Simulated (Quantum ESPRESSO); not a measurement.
# NaI (Fm-3m): from the cell to the phonon bands, part 2 of 5

How does NaI (Fm-3m) vibrate, and is this structure a minimum?

Quantum ESPRESSO 7.5; DFT LDA, scalar-relativistic, plane waves, PseudoDojo norm-conserving pseudopotentials.

So far. Step 2 (A first look): A gap of 3.3 eV opens on this mesh, so the crystal is taken as an insulator; the start stands at -1.6 GPa. Step 4 (Self-consistent run for the response): The cell stands at -0.005 GPa, close enough for phonons.

**5. Linear response on the mesh**

Linear response treats each wavevector in the unit cell, with no supercell; the 4×4×4 mesh fixes the range of the force constants to be had.

File ph.in:

```
phonons
&inputph
   prefix = 'x'
   outdir = './tmp'
   fildyn = 'x.dyn'
   tr2_ph = 1.0d-18
   epsil = .true.
   ldisp = .true.
   nq1 = 4
   nq2 = 4
   nq3 = 4
/
```

The run is started by

```bash
$ OMP_NUM_THREADS=1 mpirun -n 4 ph.x -nk 4 -in ph.in > ph.out
```

Numbers of over 12 decimals in the logs are rounded to 6 here.

Log:

```text
[banners, grids, parts of the stress and lines that vanish by symmetry left out]
[banner, memory and clock lines left out]
Program PHONON v.7.5

[...]
Exchange-correlation= PW
                           (   1   4   0   0   0   0   0)
[...]
(   8 q-points):
[...]
kinetic-energy cut-off    =      97.0000  Ry
     charge density cut-off    =     388.0000  Ry
     convergence threshold     =      1.0E-18
[...]
Exchange-correlation= PW
                           (   1   4   0   0   0   0   0)
[...]
q = (   0.0000000   0.0000000   0.0000000 )
     49 Sym.Ops. (with q -> -q+G )
     G cutoff = 1376.6382  (  53497 G-vectors)     FFT grid: ( 54, 54, 54)
     number of k points=    29
[...]
Mode symmetry, O_h (m-3m)  point group:
[...]
Dielectric constant
[...]
End of electric fields calculation
          Dielectric constant in cartesian axis
          (       3.642111180      -0.000000000      -0.000000000 )
          (      -0.000000000       3.642111180       0.000000000 )
          (      -0.000000000       0.000000000       3.642111180 )
          Effective charges (d Force / dE) in cartesian axis without acoustic sum rule applied (asr)
           atom    1  Na    Mean Z*:        1.16740
      Ex  (        1.16740       -0.00000        0.00000 )
      Ey  (       -0.00000        1.16740        0.00000 )
      Ez  (       -0.00000        0.00000        1.16740 )
           atom    2  I     Mean Z*:       -1.16940
      Ex  (       -1.16940       -0.00000       -0.00000 )
      Ey  (        0.00000       -1.16940        0.00000 )
      Ez  (       -0.00000        0.00000       -1.16940 )
          Effective charges Sum: Mean:       -0.00200
[...]
Effective charges (d Force / dE) in cartesian axis with asr applied:
           atom    1  Na    Mean Z*:        1.16840
[...]
atom    2  I     Mean Z*:       -1.16840
[...]
Representation #   1 modes #   1   2   3
[...]
End of self-consistent calculation
     Convergence has been achieved
     Representation #   2 modes #   4   5   6
[...]
End of self-consistent calculation
     Convergence has been achieved
[...]
Dielectric constant in cartesian axis
          (       3.642111180      -0.000000000      -0.000000000 )
          (      -0.000000000       3.642111180       0.000000000 )
          (      -0.000000000       0.000000000       3.642111180 )
          Effective charges (d Force / dE) in cartesian axis without acoustic sum rule applied (asr)
           atom    1  Na    Mean Z*:        1.16740
      Ex  (        1.16740       -0.00000        0.00000 )
      Ey  (       -0.00000        1.16740        0.00000 )
      Ez  (       -0.00000        0.00000        1.16740 )
           atom    2  I     Mean Z*:       -1.16940
      Ex  (       -1.16940       -0.00000       -0.00000 )
      Ey  (        0.00000       -1.16940        0.00000 )
      Ez  (       -0.00000        0.00000       -1.16940 )
          Effective charges Sum: Mean:       -0.00200
[...]
Effective charges (d Force / dE) in cartesian axis with asr applied:
           atom    1  Na    Mean Z*:        1.16840
[...]
atom    2  I     Mean Z*:       -1.16840
[...]
Effective charges (d P / du) in cartesian axis
[...]
q = (    0.000000000   0.000000000   0.000000000 )
[...]
freq (    1) =       0.066270 [THz] =       2.210537 [cm-1]
     freq (    2) =       0.066270 [THz] =       2.210537 [cm-1]
     freq (    3) =       0.066270 [THz] =       2.210537 [cm-1]
     freq (    4) =       3.907332 [THz] =     130.334554 [cm-1]
     freq (    5) =       3.907332 [THz] =     130.334554 [cm-1]
     freq (    6) =       3.907332 [THz] =     130.334554 [cm-1]
[...]
Mode symmetry, O_h (m-3m)  point group:
     freq (   1-   3) =          2.2  [cm-1]   --> T_1u G_15  G_4- I
     freq (   4-   6) =        130.3  [cm-1]   --> T_1u G_15  G_4- I
[...]
Mode symmetry, C_3v (3m)   point group:
[...]
Representation #   1 mode #   1
[...]
End of self-consistent calculation
     Convergence has been achieved
     Representation #   2 mode #   2
[...]
End of self-consistent calculation
     Convergence has been achieved
     Representation #   3 modes #   3   4
[...]
Convergence has been achieved
     Representation #   4 modes #   5   6
[...]
Convergence has been achieved
[...]
q = (   -0.250000000   0.250000000  -0.250000000 )
[...]
freq (    1) =       1.179001 [THz] =      39.327250 [cm-1]
     freq (    2) =       1.179001 [THz] =      39.327250 [cm-1]
     freq (    3) =       1.715873 [THz] =      57.235356 [cm-1]
     freq (    4) =       3.839239 [THz] =     128.063239 [cm-1]
     freq (    5) =       3.839239 [THz] =     128.063239 [cm-1]
     freq (    6) =       5.404766 [THz] =     180.283572 [cm-1]
[...]
Mode symmetry, C_3v (3m)   point group:
     freq (   1-   2) =         39.3  [cm-1]   --> E    L_3
     freq (   3-   3) =         57.2  [cm-1]   --> A_1  L_1
     freq (   4-   5) =        128.1  [cm-1]   --> E    L_3
     freq (   6-   6) =        180.3  [cm-1]   --> A_1  L_1
[...]
Mode symmetry, D_3d (-3m)  point group:
[...]
Representation #   1 mode #   1
[...]
Convergence has been achieved
     Representation #   2 modes #   2   3
[...]
Convergence has been achieved
     Representation #   3 mode #   4
[...]
Convergence has been achieved
     Representation #   4 modes #   5   6
[...]
Convergence has been achieved
[...]
q = (    0.500000000  -0.500000000   0.500000000 )
[...]
freq (    1) =       1.687820 [THz] =      56.299620 [cm-1]
     freq (    2) =       1.687820 [THz] =      56.299620 [cm-1]
[...]
Mode symmetry, D_3d (-3m)  point group:
     freq (   1-   2) =         56.3  [cm-1]   --> E_g  L_3
     freq (   3-   3) =         80.8  [cm-1]   --> A_1g L_1
     freq (   4-   5) =        125.3  [cm-1]   --> E_u  L_3'
     freq (   6-   6) =        180.7  [cm-1]   --> A_2u L_2'
[...]
Mode symmetry, C_4v (4mm)  point group:
[...]
Convergence has been achieved
[...]
Convergence has been achieved
[...]
Convergence has been achieved
[...]
Convergence has been achieved
[...]
q = (    0.000000000   0.500000000   0.000000000 )
[...]
Mode symmetry, C_4v (4mm)  point group:
     freq (   1-   2) =         29.4  [cm-1]   --> E    G_5 D_5
     freq (   3-   3) =         71.4  [cm-1]   --> A_1  G_1 D_1
     freq (   4-   5) =        132.9  [cm-1]   --> E    G_5 D_5
     freq (   6-   6) =        151.3  [cm-1]   --> A_1  G_1 D_1
[...]
Mode symmetry, C_s (m)     point group:
[...]
q = (    0.750000000  -0.250000000   0.750000000 )
[...]
Mode symmetry, C_s (m)     point group:
     freq (   1-   1) =         48.0  [cm-1]   --> A''
     freq (   2-   2) =         60.3  [cm-1]   --> A'
     freq (   3-   3) =         65.4  [cm-1]   --> A'
     freq (   4-   4) =        130.1  [cm-1]   --> A''
     freq (   5-   5) =        133.5  [cm-1]   --> A'
     freq (   6-   6) =        152.8  [cm-1]   --> A'
[...]
Mode symmetry, C_2v (mm2)  point group:
[...]
q = (    0.500000000   0.000000000   0.500000000 )
[...]
Mode symmetry, C_2v (mm2)  point group:
     freq (   1-   1) =         43.8  [cm-1]   --> B_2  D_4  S_4
     freq (   2-   2) =         56.8  [cm-1]   --> B_1  D_3  S_3
     freq (   3-   3) =         75.5  [cm-1]   --> A_1  D_1  S_1
     freq (   4-   4) =        124.3  [cm-1]   --> B_1  D_3  S_3
     freq (   5-   5) =        136.1  [cm-1]   --> B_2  D_4  S_4
     freq (   6-   6) =        161.0  [cm-1]   --> A_1  D_1  S_1
[...]
Mode symmetry, D_4h(4/mmm) point group:
[...]
Convergence has been achieved
[...]
Convergence has been achieved
[...]
Convergence has been achieved
[...]
Convergence has been achieved
[...]
q = (    0.000000000  -1.000000000   0.000000000 )
[...]
freq (    5) =       4.042011 [THz] =     134.826974 [cm-1]
     freq (    6) =       4.234355 [THz] =     141.242885 [cm-1]
[...]
Mode symmetry, D_4h(4/mmm) point group:
     freq (   1-   2) =         36.9  [cm-1]   --> E_u  X_5' M_5'
     freq (   3-   3) =         56.6  [cm-1]   --> A_2u X_4' M_4'
     freq (   4-   5) =        134.8  [cm-1]   --> E_u  X_5' M_5'
     freq (   6-   6) =        141.2  [cm-1]   --> A_2u X_4' M_4'
[...]
Mode symmetry, D_2d (-42m) point group:
[...]
Representation #   1 mode #   1
[...]
Convergence has been achieved
     Representation #   2 mode #   2
[...]
Convergence has been achieved
     Representation #   3 modes #   3   4
[...]
End of self-consistent calculation
     Convergence has been achieved
     Representation #   4 modes #   5   6
[...]
End of self-consistent calculation
     Convergence has been achieved
[...]
q = (   -0.500000000  -1.000000000   0.000000000 )
[...]
freq (    1) =       1.510875 [THz] =      50.397358 [cm-1]
     freq (    2) =       1.510875 [THz] =      50.397358 [cm-1]
     freq (    3) =       1.999972 [THz] =      66.711900 [cm-1]
     freq (    4) =       4.105213 [THz] =     136.935180 [cm-1]
     freq (    5) =       4.151278 [THz] =     138.471739 [cm-1]
     freq (    6) =       4.151278 [THz] =     138.471739 [cm-1]
[...]
Mode symmetry, D_2d (-42m) point group:
     freq (   1-   2) =         50.4  [cm-1]   --> E    X_5  W_3
     freq (   3-   3) =         66.7  [cm-1]   --> A_1  X_1  W_1
     freq (   4-   4) =        136.9  [cm-1]   --> B_2  X_3  W_2
     freq (   5-   6) =        138.5  [cm-1]   --> E    X_5  W_3
```

Wall time 82 min (4 MPI ranks of Intel Xeon at 2.70GHz, shared host).

Read from the output:

* miss of the charge sum rule: 0.002000 e
* largest acoustic frequency at the zone centre before the sum rule: 2.21 cm⁻¹
* highest optical zone-centre mode (no LO-TO term): 130.3 cm⁻¹
* lowest optical zone-centre mode: 130.3 cm⁻¹
* mean high-frequency dielectric constant: 3.642
* largest Born charge in size (third of the trace): 1.169 e
* lowest mode on the q mesh (acoustic ones at the zone centre apart): 29.42 cm⁻¹

Frequencies (cm⁻¹) at each irreducible wavevector; negative means imaginary. Frequencies by wavevector:

```tsv
q (fractions)	star	mode 1	mode 2	mode 3	mode 4	mode 5	mode 6
0 0 0	1	2.21	2.21	2.21	130.3	130.3	130.3
0 0 0.25	8	39.33	39.33	57.24	128.1	128.1	180.3
0 0 -0.5	4	56.3	56.3	80.76	125.3	125.3	180.7
0 0.25 0.25	6	29.42	29.42	71.36	132.9	132.9	151.3
0 0.25 -0.5	24	48	60.29	65.35	130.1	133.5	152.8
0 0.25 -0.25	12	43.84	56.76	75.48	124.3	136.1	161
0 -0.5 -0.5	3	36.93	36.93	56.58	134.8	134.8	141.2
0.25 -0.5 -0.25	6	50.4	50.4	66.71	136.9	138.5	138.5
```

Born charge (rows field, columns displacement), before the sum rule (e), principal values of the symmetric part by kind of site:

```tsv
atom	atoms with these values	low	middle	high	mean
Na1	1	1.17	1.17	1.17	1.17
I2	1	-1.17	-1.17	-1.17	-1.17
```

In full for Na1:

```
1.17 0.00 0.00
0.00 1.17 0.00
0.00 0.00 1.17
```

High-frequency dielectric tensor:

```
3.64 0.00 0.00
0.00 3.64 0.00
0.00 0.00 3.64
```

The acoustic modes at Γ come out as far as 2.2 cm⁻¹ from zero, where they should vanish, a small numerical error; the Born charges miss their sum rule by 0.0020 e, which is good.

**6. Force constants in real space**

The dynamical matrices of the mesh are Fourier-transformed to force constants in real space, after the long-range dipole part is taken out.

File q2r.in:

```
&input
   fildyn = 'x.dyn'
   zasr = 'simple'
   flfrc = 'x.fc'
/
```

The run is started by

```bash
$ q2r.x < q2r.in > q2r.out
```

Log:

```text
[banners, grids, parts of the stress and lines that vanish by symmetry left out]
[banner, memory and clock lines left out]
Program Q2R v.7.5

  reading grid info from file x.dyn0

  reading force constants from file x.dyn1
 macroscopic fields = T
   3.64211  -0.00000  -0.00000
  -0.00000   3.64211   0.00000
[...]
na=            1
[...]
na=            2
[...]
0.00000  -1.16940   0.00000
  -0.00000   0.00000  -1.16940
  alpha Ewald:    3.548037
  nqs=            1
 q=   0.00000000  0.00000000  0.00000000
  reading force constants from file x.dyn2
  alpha Ewald:    3.548037
  nqs=            8
 q=  -0.25000000  0.25000000 -0.25000000
[...]
reading force constants from file x.dyn7
  alpha Ewald:    3.548037
  nqs=            3
[...]
reading force constants from file x.dyn8
  alpha Ewald:    3.548037
  nqs=            6
[...]
q=  -1.00000000 -0.50000000  0.00000000
 q=   0.00000000 -0.50000000 -1.00000000

      q-space grid ok, #points =   64

      fft-check success (sum of imaginary terms < 10^-12)
```

Wall time 0.85 s (1 thread).

**7. Dispersion**

From the force constants any wavevector is cheap; points of the mesh come back as solved, but for the sum rule and, in polar crystals, the LO-TO term at Γ; the rest is interpolation.

File matdyn.in:

```
&input
   asr = 'simple'
   flfrc = 'x.fc'
   flfrq = 'x.freq'
   flvec = 'x.modes'
   q_in_band_form = .true.
   q_in_cryst_coord = .true.
/
8
  0.0000000   0.0000000   0.0000000  12  ! GAMMA
  0.0000000   0.5000000   0.5000000  12  ! X
 -0.0000000   0.6250000   0.3750000   1  ! U
 -0.3750000   0.3750000   0.0000000  12  ! K
  0.0000000   0.0000000   0.0000000  12  ! GAMMA
 -0.0000000   0.5000000   0.0000000  12  ! L
 -0.2500000   0.5000000   0.2500000  12  ! W
  0.0000000   0.5000000   0.5000000   1  ! X
```

The run is started by

```bash
$ matdyn.x -in matdyn.in > matdyn.out
```

Log:

```text
[banner, memory and clock lines left out]
Program MATDYN v.7.5

 mass for atomic type   1 not given; uses mass from file x.fc
 mass for atomic type   2 not given; uses mass from file x.fc
```

Elapsed: 0.77 s, on 1 thread.

Read from the output:

```
lowest frequency on the path : 0 cm⁻¹
```

Matdyn.x, sum rule simple. Phonon branches along the path, in cm⁻¹:

```tsv
point	branch 1	branch 2	branch 3	branch 4	branch 5	branch 6
Γ	0	0	0	130	130	180
halfway	29	29	71	133	133	151
X	37	37	56	135	135	141
halfway	41	46	56	134	137	141
U	49	54	63	131	139	144
jump to K	49	54	63	131	139	144
halfway	35	50	67	123	136	170
Γ	0	0	0	130	130	180
halfway	39	39	57	128	128	180
L	56	56	81	125	125	181
halfway	55	59	72	128	133	159
W	50	50	67	137	138	138
halfway	42	54	56	136	136	140
X	37	37	56	135	135	141
```

The phonon branches as a text plot (rows in cm⁻¹):

```
    177 |***                      *******************
    169 |   **                  **
    162 |     *               **                     **
    154 |      *            **
    147 |       *         **                           **
    139 |        ****************                      **********
    132 |*******************     ***********         *****     **
    124 |                   ********        **********
    117 |
    109 |
    102 |
     94 |
     87 |
     79 |                    **                 *****
     72 |      ****       ***  *              **     ****
     64 |     *    *     *      *            *           ****
     56 |    *      ************ *          *   *********   *****
     49 |               ******  * *        *  **        ***** *
     41 |   *         ***     ** * *      * **               ***
     34 |       ******          * *      * *                    *
     26 |  *  **                 ****     *
     19 |   **                     **   **
     11 | **                        *** *
      4 |**                          ***
         Γ           X  U|K            Γ         L        W     X
```

All branches are real along the path.

**8. Sums over the zone**

Sums over the zone need many more wavevectors than were solved, so the interpolation is sampled on a dense mesh.

File matdyn.in:

```
&input
   asr = 'simple'
   flfrc = 'x.fc'
   dos = .true.
   fldos = 'x.dos'
   nk1 = 12
   nk2 = 12
   nk3 = 12
   deltaE = 0.3
/
```

The run is started by

```bash
$ matdyn.x -in matdyn.in > matdyn.out
```

Log:

```text
[banner, memory and clock lines left out]
Program MATDYN v.7.5

 mass for atomic type   1 not given; uses mass from file x.fc
 mass for atomic type   2 not given; uses mass from file x.fc
```

The job ended after 4.1 s (1 thread).

Read from the output:

```
share of modes beyond 3i cm⁻¹ on the dense interpolated mesh : 0
zero-point energy per atom                                   : 18.04 meV
heat capacity at 300 K                                       : 24.41 J/(mol atoms K)
vibrational entropy at 300 K                                 : 47.52 J/(mol atoms K)
```

The phonon density of states has structure finer than the step of the table below, so its rows give means over 5 cm⁻¹, whole bins alone (the curve runs from 0 to 180 cm⁻¹). Peaks (cm⁻¹: height): total 57.6: 0.150, 72.0: 0.0916, 133.2: 0.226, 141.6: 0.0408; I 57.6: 0.143, 72.0: 0.0879, 133.2: 0.0296; Na 133.2: 0.197, 141.6: 0.0362.

Tetrahedra. Phonon density of states against wavenumber; means over each step; values in 1/cm⁻¹/cell:

```tsv
wavenumber (cm⁻¹)	total	I	Na
5	9.4e-5	8.3e-5	1.5e-5
10	4.4e-4	3.8e-4	6.7e-5
15	0.00230	0.00197	3.3e-4
20	0.00441	0.00378	6.3e-4
25	0.00912	0.00786	0.00126
30	0.0153	0.0132	0.00207
35	0.0283	0.0245	0.00385
40	0.0518	0.0448	0.00698
45	0.0651	0.0573	0.00785
50	0.0867	0.0779	0.00879
55	0.110	0.103	0.00721
60	0.0628	0.0588	0.00401
65	0.0411	0.0383	0.00273
70	0.0737	0.0702	0.00351
75	0.0448	0.0432	0.00154
80	0.00345	0.00337	8.2e-5
85	0	0	0
90	0	0	0
95	0	0	0
100	0	0	0
105	0	0	0
110	0	0	0
115	0	0	0
120	4.0e-5	1.1e-6	3.9e-5
125	0.0780	0.00325	0.0748
130	0.154	0.0146	0.140
135	0.151	0.0207	0.130
140	0.0349	0.00464	0.0303
145	0.0306	0.00203	0.0285
150	0.0261	9.4e-4	0.0252
155	0.0243	6.2e-4	0.0237
160	0.0234	5.8e-4	0.0228
165	0.0224	6.9e-4	0.0217
170	0.0233	9.7e-4	0.0223
175	0.0237	0.00143	0.0223
```

Harmonic thermodynamic functions per atom, summed over the density of states scaled to three modes an atom; melting is ignored. Thermodynamic functions:

```tsv
T (K)	F_vib (meV/atom)	S (J/mol-atom/K)	C_V (J/mol-atom/K)
0	18.04	0	0
50	16.19	9.832	13.98
100	7.76	22.1	20.82
200	-24.01	37.74	23.77
300	-68.52	47.52	24.41
400	-121.6	54.58	24.64
500	-181.1	60.09	24.75
600	-245.8	64.61	24.81
700	-314.8	68.44	24.84
800	-387.5	71.76	24.87
900	-463.4	74.69	24.88
1000	-542.2	77.31	24.89
```

At 300 K the heat capacity has reached 98 % of the Dulong-Petit value.

**9. Zone-centre analysis**

A rigid shift of the crystal must cost nothing, but grids and finite bases break this; the acoustic sum rule is imposed before the matrix is diagonalised again. With Born charges the intensities follow, and the static dielectric tensor.

File dynmat.in:

```
&input
   fildyn = 'x.dyn1'
   asr = 'simple'
   fileig = 'dynmat.eig'
   lperm = .true.
/
```

The run is started by

```bash
$ dynmat.x -in dynmat.in > dynmat.out
```

Log:

```text
[banner, memory and clock lines left out]
Program DYNMAT v.7.5

     Reading Dynamical Matrix from file x.dyn1
     ...Force constants read
     ...epsilon and Z* read
     A direction for q was not specified:TO-LO splitting will be absent

     Polarizability (A^3 units)
     multiply by 0.531716 for Clausius-Mossotti correction
        12.912382   -0.000000   -0.000000
        -0.000000   12.912382    0.000000
        -0.000000    0.000000   12.912382

     IR activities are in (D/A)^2/amu units

# mode   [cm-1]    [THz]      IR
    1     -0.00   -0.0000    0.0000
    2      0.00    0.0000    0.0000
    3      0.00    0.0000    0.0000
    4    130.23    3.9043    1.6182
    5    130.23    3.9043    1.6182
    6    130.23    3.9043    1.6182

Electronic dielectric permittivity tensor (relative, adimensional)
         3.642111   -0.000000   -0.000000
        -0.000000    3.642111    0.000000
        -0.000000    0.000000    3.642111

 ... with zone-center polar mode contributions
         6.955499   -0.000000   -0.000000
        -0.000000    6.955499    0.000000
        -0.000000    0.000000    6.955499
```

The job ended after 0.73 s (1 thread).

This step gave:

* highest optical zone-centre mode (no LO-TO term): 130.2 cm⁻¹
* lowest optical zone-centre mode: 130.2 cm⁻¹
* mean static dielectric constant: 6.955

Unit eigenvectors of the mass-weighted matrix after the sum rule; no LO-TO term. Modes at Γ, with each element's share of the kinetic energy:

```tsv
mode	frequency (cm⁻¹)	symmetry	Na %	I %
1	0.0	acoustic	15	85
2	0.0	acoustic	15	85
3	0.0	acoustic	15	85
4	130.2	T1u	85	15
5	130.2	T1u	85	15
6	130.2	T1u	85	15
```

Displacements in mode 6 (130.2 cm⁻¹), the largest set to 1:
```
Na1  1.00  0.00  0.00
I2  -0.18  0.00  0.00
```

Degenerate modes summed, no LO-TO term. Infrared lines, with heights relative to the strongest:

```tsv
position (cm⁻¹)	lines merged	label	IR intensity, relative
130	3	T1u	100
```

Static dielectric tensor (ions relaxed, fixed cell):

```
6.96 0.00 0.00
0.00 6.96 0.00
0.00 0.00 6.96
```

The rule moves no optical mode by more than 0.2 cm⁻¹.

(Part 2 of 5 ends here.)

[Host names and launcher messages were left out of these logs when they were recorded.]

[Logs are printed without paths, hosts, clocks, repeated set-up lines and the standing remarks that a program may print on its own settings, such as how far it seeks lower states.]

[Hosts, paths, dates, database ids (printed as entryN), source tags and the programs' standing remarks are cut or masked in the printed files.]
